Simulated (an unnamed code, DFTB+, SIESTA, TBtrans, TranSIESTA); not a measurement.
# C chain with one S atom in line: electron transport, part 2 of 6

Which level of theory is enough for the transmission of C chain with one S atom in line? The current runs along the third cell vector; the first and last atoms are layers of the leads.

SIESTA 5.4.2, TranSIESTA 5.4.2, TBtrans 5.4.2, the unnamed code and DFTB+ 25.1 with libNEGF; PBE, numerical atomic orbitals (DZP), PseudoDojo norm-conserving files converted to PSML; other levels are named step by step (the session's first sound run).

So far. Step 2 (One principal layer of the lead): SIESTA lists orbital radii in bohr. The longest on the lead's atoms, 5.44 bohr, is 2.88 Å, so two such orbitals overlap up to 5.75 Å; the nearest atoms of layers two apart are 8.96 Å apart. The projectors of the pseudopotentials let the Hamiltonian reach a little farther than the overlap. Step 3 (Self-consistent junction, 0 V, case PBE, DZP): The open region is not held to a fixed charge; it ends 0.0029 electron under neutrality, which is small.

## 4. T(E) at 0 V, case PBE, DZP

This step: PBE, numerical atomic orbitals (DZP), PseudoDojo norm-conserving files converted to PSML; open system by non-equilibrium Green functions (TBtrans 5.4.2).

With the Hamiltonian fixed, the transmission follows on an energy grid along the real axis; no further self-consistency is needed.

TBT.fdf reads:

```
TS.Voltage 0 eV
%block TBT.k
  1 0 0 0.0
  0 1 0 0.0
  0 0 1 0.0
%endblock TBT.k
%block TBT.Contour.line
  from -2.0125 eV to 2.0125 eV
  delta 0.025 eV
  method mid-rule
%endblock TBT.Contour.line
TBT.T.Bulk true
TBT.DOS.Gf true
TBT.T.Eig 3
TBT.Elecs.Eta 0.0001 eV
TBT.DOS.A true
TBT.Current.Orb true
%include DEV.fdf
```

Run with:

```bash
$ OMP_NUM_THREADS=1 tbtrans TBT.fdf > dzp.tbt0.out
```

Numbers of over 12 decimals in the logs are rounded to 6 here.

The log of the run:

```text
[set-up: chosen lines alone; mixer, timer, moment and ruler lines and repeats of a warning are left out throughout]
                           *  WELCOME TO TBtrans  *
reinit: Reading from file TBT.fdf
reinit: System Label: DEV
tbt: Number of transport k-points = 1
tbt: Electronic temperature (reference)             =  300.0000 K
tbt: No applied bias
tbt:           >> Electrodes <<
tbt: >> Left
tbt:   Chemical shift                               =    0.000000 eV
tbt:   Electronic temperature                       =  300.000000 K
tbt:   Electrode self-energy imaginary Eta          =  0.1000E-03 eV
tbt: >> Right
tbt:   Chemical shift                               =    0.000000 eV
tbt:   Electronic temperature                       =  300.000000 K
tbt:   Electrode self-energy imaginary Eta          =  0.1000E-03 eV
ts:              >> TBtrans contour <<
 Left principal cell is perfect!
 Right principal cell is perfect!
Region (5): [A]-device
  [ 7 -- 11 ]
  [ 1 -- 6 ]
  [ 7 -- 10 ]
  [ 12 -- 17 ]
  [ 8 -- 11 ]
Region (2): [TRI] device region
tbt: Estimated file size of DEV.TBT.nc: 2.637 MB
[...]
Currents (ensure entire Fermi function window):
Left -> Right, V [V] / I [A]:  0.00000     V /  0.00000     A
Left -> Right, V [V] / P [W]:  0.00000     V /  0.00000     W
```

Hardware: 1 MPI rank of Intel Xeon Platinum 8259CL at 2.50GHz (Skylake/Cascade Lake), shared host.

This step gave:

```yaml
transmission_at_the_fermi_level: 1.789
open_channels_of_the_lead: 2.000
conductance: 1.789 G₀
thermopower: 0.3305 μV/K
```

One spin. Transmission against energy, zero at the Fermi level:

energy (eV), transmission and a bar from the least value:
```
   -2.000       1.92 ##############################
   -1.900       1.92 #############################
   -1.800       1.91 #############################
   -1.700       1.91 ############################
   -1.600       1.90 ############################
   -1.500       1.90 ###########################
   -1.400       1.89 ###########################
   -1.300       1.88 ##########################
   -1.200       1.88 #########################
   -1.100       1.87 #########################
   -1.000       1.86 ########################
   -0.900       1.86 #######################
   -0.800       1.85 #######################
   -0.700       1.84 ######################
   -0.600       1.84 #####################
   -0.500       1.83 #####################
   -0.400       1.82 ####################
   -0.300       1.81 ###################
   -0.200       1.80 ##################
   -0.100       1.80 #################
    0.000       1.79 #################
    0.100       1.78 ################
    0.200       1.77 ###############
    0.300       1.76 ##############
    0.400       1.76 #############
    0.500       1.75 #############
    0.600       1.74 ############
    0.700       1.73 ###########
    0.800       1.72 ##########
    0.900       1.71 #########
    1.000       1.71 ########
    1.100       1.70 ########
    1.200       1.69 #######
    1.300       1.68 ######
    1.400       1.67 #####
    1.500       1.66 ####
    1.600       1.65 ###
    1.700       1.64 ###
    1.800       1.64 ##
    1.900       1.63 #
    2.000       1.62
```

Mulliken DOS an atom, one spin over height of the atomic layer and energy from the Fermi level.

Ten even steps from '_' (0.05 states/eV) to '@' (0.34 states/eV), each cell a mean:
```
__::..::__
__::..::__
__::..::__
__::..::__
__::::::__
__::::::__
__::::::__
__::::::__
__::::::__
__::::::__
__**@@**__
__::::::__
__::--::__
__::--::__
..::--::..
..::--::..
..::--::..
..::--::..
..::==::..
..::==::..
::::==::::
::::==::::
```
Columns: height of the atomic layer (Å) from 8.32 to 14.2 (not evenly spaced); rows upwards: energy from the Fermi level (eV) from -2 to 2.

One spin. The open channels of the lead stays at 2.00 for energy from -2 to 2 eV.

The density of states, device has structure finer than the step of the table below, so its rows give means over 0.2 eV, whole bins alone (the curve runs from -2 to 2 eV). Peaks (eV: height): 0.03: 2.49.

One spin; device region. The density of states, device by energy, zero at the Fermi level; means over each step:

```csv
energy (eV),"density of states, device (states/eV)"
-1.8,0.651
-1.6,0.634
-1.4,0.617
-1.2,0.600
-1.0,0.584
-0.8,0.569
-0.6,0.554
-0.4,0.539
-0.2,0.526
0.0,0.762
0.2,0.501
0.4,0.489
0.6,0.479
0.8,0.469
1.0,0.460
1.2,0.453
1.4,0.446
1.6,0.440
1.8,0.435
```

Eigenchannel transmission, channel 1 = channel 2 against energy, zero at the Fermi level:

```csv
energy (eV),"eigenchannel transmission, channel 1 = channel 2"
-2.000,0.962
-1.900,0.960
-1.800,0.957
-1.700,0.954
-1.600,0.951
-1.500,0.948
-1.400,0.945
-1.300,0.942
-1.200,0.939
-1.100,0.935
-1.000,0.932
-0.900,0.929
-0.800,0.925
-0.700,0.921
-0.600,0.918
-0.500,0.914
-0.400,0.910
-0.300,0.906
-0.200,0.902
-0.100,0.898
0.000,0.894
0.100,0.890
0.200,0.886
0.300,0.882
0.400,0.878
0.500,0.874
0.600,0.870
0.700,0.865
0.800,0.861
0.900,0.857
1.000,0.853
1.100,0.848
1.200,0.844
1.300,0.840
1.400,0.835
1.500,0.831
1.600,0.827
1.700,0.822
1.800,0.818
1.900,0.814
2.000,0.810
```

The conductance is 1.79 G0. The largest eigenchannels at the Fermi level pass 0.89 and 0.89. The density of states has a one-point peak at +0.03 eV that leaves no mark in T(E): a state that the leads don't reach. Once a bias window covers it, its filling is not fixed by the method. By hand: With G0 = 2e²/h = 77.48 µS, G = 1.79 × 77.48 µS = 139 µS, a resistance of 7.22 kΩ. Mott's formula S = −(π²k²T/3e) d ln T/dE has the factor 7.33 µV/K × eV at 300 K; T(−0.05 eV) = 1.793 and T(+0.05 eV) = 1.785 give a slope of -0.0451 per eV and S ≈ 0.331 µV/K, against 0.331 from the full integral. The shot noise follows from the channels: F = ΣT(1 − T)/ΣT = 0.189 / 1.79 = 0.11.

## 5. The same cell by plane waves

This step: PBE, plane waves with PAW; transmission by layers (unnamed code).

Plane waves have no basis tied to the atoms, so this run checks the orbital bases from outside. It uses PAW potentials and a periodic cell whose end atoms stand for the leads. Level: PBE, plane waves with PAW; transmission by layers.

input.yaml reads:

```yaml
crystal:
  lattice:
    - [9.0, 0.0, 0.0]
    - [0.0, 9.0, 0.0]
    - [0.0, 0.0, 22.4746]
  atoms:
    - { symbol: C, position: [0.5, 0.5, 0.0284765914] }
    - { symbol: C, position: [0.5, 0.5, 0.0854297741] }
    - { symbol: C, position: [0.5, 0.5, 0.1423829568] }
    - { symbol: C, position: [0.5, 0.5, 0.1993361395] }
    - { symbol: C, position: [0.5, 0.5, 0.2562893222] }
    - { symbol: C, position: [0.5, 0.5, 0.3132425049] }
    - { symbol: C, position: [0.5, 0.5, 0.3701956876] }
    - { symbol: C, position: [0.5, 0.5, 0.4271488703] }
    - { symbol: S, position: [0.5, 0.5, 0.5] }
    - { symbol: C, position: [0.5, 0.5, 0.5728511297] }
    - { symbol: C, position: [0.5, 0.5, 0.6298043124] }
    - { symbol: C, position: [0.5, 0.5, 0.6867574951] }
    - { symbol: C, position: [0.5, 0.5, 0.7437106778] }
    - { symbol: C, position: [0.5, 0.5, 0.8006638605] }
    - { symbol: C, position: [0.5, 0.5, 0.8576170432] }
    - { symbol: C, position: [0.5, 0.5, 0.9145702259] }
    - { symbol: C, position: [0.5, 0.5, 0.9715234086] }
kpoints:
  mp_grid: { grid: [1, 1, 3] }
hamiltonian:
  xc: pbe
scf:
  occupations: { method: fermi_dirac, width: 0.05 }
output:
  transmission:
    leads: [[0, 1]]
    e_range: [-2.0, 2.0]
    de: 0.05
    kmesh: [1, 1]
    reduced_basis: true
  write_potential: true
  write_density: true
  volumetric_format: npy
```

Run with:

```bash
$ dft run input.yaml --threads 1 --pin off --max-ram 4096MiB --backend cpu --events-out ev --progress --plain --runs-dir out
```

The log of the run:

```text
Engine: dft, x86_64-unknown-linux-gnu
Pseudopotentials: kind: paw
Pseudopotential: C, paw, valence charge 4, recommended cutoff 420 eV (normal), C.paw
Pseudopotential: S, paw, valence charge 6, recommended cutoff 420 eV (normal), S.paw
Functional definition: PBE
  parameter kappa = 0.804
  parameter beta = 0.066725
  exchange = pbe_x(kappa = kappa, mu = beta*pi^2/3)
  correlation = pbe_c(beta = beta)
Crystal: 17 atoms, lattice volume = 1820.443 Å³
Basis set: ecut = 420 eV, 35591 PW (Γ)
Bands: 52, of which v1, the nominal top of the filled ones, is band 35 counted from 1 (34 counted from 0)
Symmetry: 16 space group operations
Space group: P4/mmm (ITA 123), of the structure as read, at distance tolerance 1.2e-4 Å
k-points: 2 of 3
Non-local potential: C, projectors of the file, l = 0: 2, l = 1: 2, l = 2: 1
Non-local potential: S, projectors of the file, l = 0: 2, l = 1: 2, l = 2: 2
PAW form: soft (Blöchl's): semilocal exchange-correlation on the pseudo side does not see the compensation charge
PAW one-centre angular grid: C, 110 points (default); XC on 64 Gauss nodes
PAW one-centre angular grid: S, 110 points (default); XC on 64 Gauss nodes
Initial density: superposition of atomic densities (neutral atoms: chi_scale 0, normalization atom), corrected by the library's trained network
Initial wavefunctions: pseudopotential atomic-orbital guess
Functional: x = pbe(κ = 0.804, μ = 0.219515), c = pbe(β = 0.066725)
SCF iter   1: F=—  HF=-4897.152197 eV  |F-HF|=—  |Δ(HF+E_count)|=         —  Δρ=5.27e-3  dr2=1.32e0  ethr=1.77e-3  ⟨swp⟩=14.0  Hψ=728  notcnv=0  defer=13
preconditioner: auto → LDOS  [insulator: Δε(μ)=0.310 eV  Ē_g=10.084 eV  σ=0.050 eV  W_gap=0.91  n_scr=118 (ndim 8)  ℏωp=6.5 eV  f_vac=0.785  D(μ)=3.82/eV (n_scr^D=4)  ε∞_Penn≈1.4  β→1.0]
SCF iter   2: F=—  HF=-4897.098281 eV  |F-HF|=—  |Δ(HF+E_count)|=   5.39e-2  Δρ=3.82e-3  dr2=6.83e-1  ethr=1.77e-3  ⟨swp⟩=2.5  Hψ=138  notcnv=0  defer=15
SCF iter   3: F=—  HF=-4897.090041 eV  |F-HF|=—  |Δ(HF+E_count)|=   8.24e-3  Δρ=1.32e-3  dr2=9.04e-2  ethr=9.76e-4  ⟨swp⟩=1.5  Hψ=92  notcnv=0  defer=15
SCF iter   4: F=—  HF=-4897.083415 eV  |F-HF|=—  |Δ(HF+E_count)|=   6.63e-3  Δρ=7.52e-4  dr2=1.73e-2  ethr=1.29e-4  ⟨swp⟩=2.0  Hψ=128  notcnv=0  defer=15
SCF iter   5: F=—  HF=-4897.081975 eV  |F-HF|=—  |Δ(HF+E_count)|=   1.44e-3  Δρ=6.70e-4  dr2=9.22e-3  ethr=2.48e-5  ⟨swp⟩=2.5  Hψ=122  notcnv=0  defer=15
SCF iter   6: F=—  HF=-4897.081250 eV  |F-HF|=—  |Δ(HF+E_count)|=   7.26e-4  Δρ=5.70e-4  dr2=7.66e-3  ethr=1.32e-5  ⟨swp⟩=1.5  Hψ=90  notcnv=0  defer=15
SCF iter   7: F=—  HF=-4897.080508 eV  |F-HF|=—  |Δ(HF+E_count)|=   7.42e-4  Δρ=2.69e-4  dr2=1.32e-3  ethr=1.09e-5  ⟨swp⟩=2.5  Hψ=163  notcnv=0  defer=15
SCF iter   8: F=—  HF=-4897.080571 eV  |F-HF|=—  |Δ(HF+E_count)|=   6.27e-5  Δρ=1.58e-4  dr2=1.46e-3  ethr=1.89e-6  ⟨swp⟩=1.5  Hψ=92  notcnv=0  defer=15
SCF iter   9: F=—  HF=-4897.080509 eV  |F-HF|=—  |Δ(HF+E_count)|=   6.23e-5  Δρ=6.42e-5  dr2=7.67e-5  ethr=1.89e-6  ⟨swp⟩=1.5  Hψ=92  notcnv=0  defer=15
SCF iter  10: F=—  HF=-4897.080687 eV  |F-HF|=—  |Δ(HF+E_count)|=   1.78e-4  Δρ=2.17e-5  dr2=1.38e-5  ethr=1.10e-7  ⟨swp⟩=2.5  Hψ=178  notcnv=0  defer=15
SCF iter  11: F=—  HF=-4897.080689 eV  |F-HF|=—  |Δ(HF+E_count)|=   2.64e-6  Δρ=5.92e-6  dr2=7.64e-7  ethr=1.98e-8  ⟨swp⟩=2.5  Hψ=148  notcnv=0  defer=15
SCF iter  12: F=-4897.080690 eV  HF=-4897.080690 eV  |F-HF|=9.99e-8  |Δ(HF+E_count)|=   3.30e-7  Δρ=1.28e-6  dr2=4.34e-8  ethr=1.43e-10  ⟨swp⟩=34.0  Hψ=698  notcnv=0
SCF 1 converged in 12 iterations: F = -4897.080690 eV  dr2 = 4.34e-8
  greatest PAW one-centre occupation: 0.810 electrons in one spin orbital (limit 2), on the S atom at site 8 (counted from 0), in its partial waves of l = 0
transmission: 29 of 174 steps passed
transmission: 58 of 174 steps passed
[...]
transmission: 174 of 174 steps passed
WARN: The output density's exchange-correlation potential varies sharply where the density is thin. Do not read a vacuum level from v_tot or v_xc, or from such a field of the output density. On a cell that repeats whose density bears no net charge and no dipole along the vacuum's axis use v_es (v_loc + v_h of the components); under efield.dipole_correction with no amplitude use v_es + v_field, which holds any externa [...]
SCF converged after 12 iterations
Free energy (F): -4897.080690 eV
Harris-Foulkes:  -4897.080690 eV  (|F-HF|=9.99e-8)
Internal energy: -4896.959378 eV  (E = F + TS)
E sigma→0 (E₀):  -4897.020034 eV
Entropy (-TS):   -0.121312 eV (-7.136 meV/atom)
Fermi energy:    -4.287571 eV
--- Per-component energies (eV) ---
  E_band       = -862.626625
  E_kinetic    = 1524.211672
  E_local      = -9031.299890  (includes V_loc(G=0)·N_el)
  E_nonlocal   = 473.117341
  E_hartree    = 3646.412558
  E_xc         = -842.304041
  E_vxc        = -1006.543664  (∫ρ·V_xc dr)
  E_paw        = -2190.916835  (= ΣΔE_a)
  E_vpaw       = -114.935961  (= ΣTr[D̂ρ^β])
  E_aug_tail   = 0.000132  (compensation charges beyond the density's cutoff)
  E_ewald      = 1523.819684
  E_smearing   = -0.121312  (= −TS)
  E_closure    = -0.000000  (closes the sum)
  Σ components = -4897.080690   (vs F -4897.080690, Δ=0.00e0)
--- Band table (eV) ---
  k-point 0: bands = [... 31 lower, -5.1936, -5.1936, -5.0009, -5.0009, -4.2334, -2.8736, -2.8736, -2.5004, ... 13 higher]
  k-point 1: bands = [... 31 lower, -5.7876, -5.7876, -4.3602, -4.3602, -4.2334, -3.5362, -3.5362, -1.8137, ... 13 higher]
--- Transmission ---
  basis      : 717 plane waves across, 29 finite elements along
  points     : 1, standing for a mesh of 1 x 1
  energies   : 81 from -2.000000 to 2.000000 eV about the Fermi level, 0.050000 eV apart; the leads are filled to 0.000000 eV, and channels, transmission and decay are at 0.000000 eV
  crystal 0  : C1, at the sites [0, 1], period 1.2800 Å, over 20.48 Å; its Hamiltonian steps by up to 3.6 meV
    offset         : up to 0.0000 Å between an atom of the period and one for which it stands
    channels       : 2.000000e0 a spin
    conductance    : none, the energies end too early or step too widely for 300 K: set another output.transmission.e_range or a lower de, or, where they end at an eighth of basis.ecutwfc, a higher one
  junction   : crystal 0 to crystal 0, 0.53 to 21.72 Å
    transmission   : 1.820618e0 a spin
    error estimate : 1.553083e-4 a spin from the reduction of the transverse basis, at the most 1.861312e-4 at -2.000000 eV
    conductance    : none, the energies end too early or step too widely for 300 K: set another output.transmission.e_range or a lower de, or, where they end at an eighth of basis.ecutwfc, a higher one
```

It took 85 s on 1 thread; peak memory 1.4 GiB.

Numbers from this step:

- free energy: -4897.0807 eV
- transmission at the Fermi level: 1.821

One spin. The transmission by energy, zero at the Fermi level:

energy (eV), transmission and a bar from the least value:
```
    -2.00       1.91 ##############################
    -1.90       1.90 #############################
    -1.80       1.89 #############################
    -1.70       1.89 ############################
    -1.55       1.88 ###########################
    -1.45       1.87 ###########################
    -1.35       1.87 ##########################
    -1.25       1.86 ##########################
    -1.15       1.86 #########################
    -1.05       1.85 #########################
    -0.90       1.85 #########################
    -0.80       1.85 #########################
    -0.70       1.85 ########################
    -0.60       1.84 ########################
    -0.50       1.84 ########################
    -0.40       1.84 ########################
    -0.25       1.83 #######################
    -0.15       1.83 #######################
    -0.05       1.82 ######################
     0.00       1.82 ######################
     0.05       1.82 ######################
     0.15       1.81 #####################
     0.25       1.80 ####################
     0.40       1.79 ###################
     0.50       1.78 ##################
     0.60       1.76 #################
     0.70       1.75 ###############
     0.80       1.74 ##############
     0.90       1.73 #############
     1.05       1.71 ###########
     1.15       1.69 ##########
     1.25       1.68 ########
     1.35       1.67 #######
     1.45       1.65 ######
     1.55       1.64 #####
     1.70       1.62 ###
     1.80       1.61 ##
     1.90       1.60 #
     2.00       1.59
```

One spin. The open channels of the lead stays at 2 for energy from -2 to 2 eV.

The transmission at the Fermi level is 1.82.

[end of part 2 of 6]

[Logs are printed without paths, hosts, clocks, repeated set-up lines and the standing remarks that a program may print on its own settings, such as how far it seeks lower states.]

[Hosts, paths, dates, database ids (printed as entryN), source tags and the programs' standing remarks are cut or masked in the printed files.]

[The hand estimate by Mott's formula is printed only where it lies within 25 % of the full integral.]
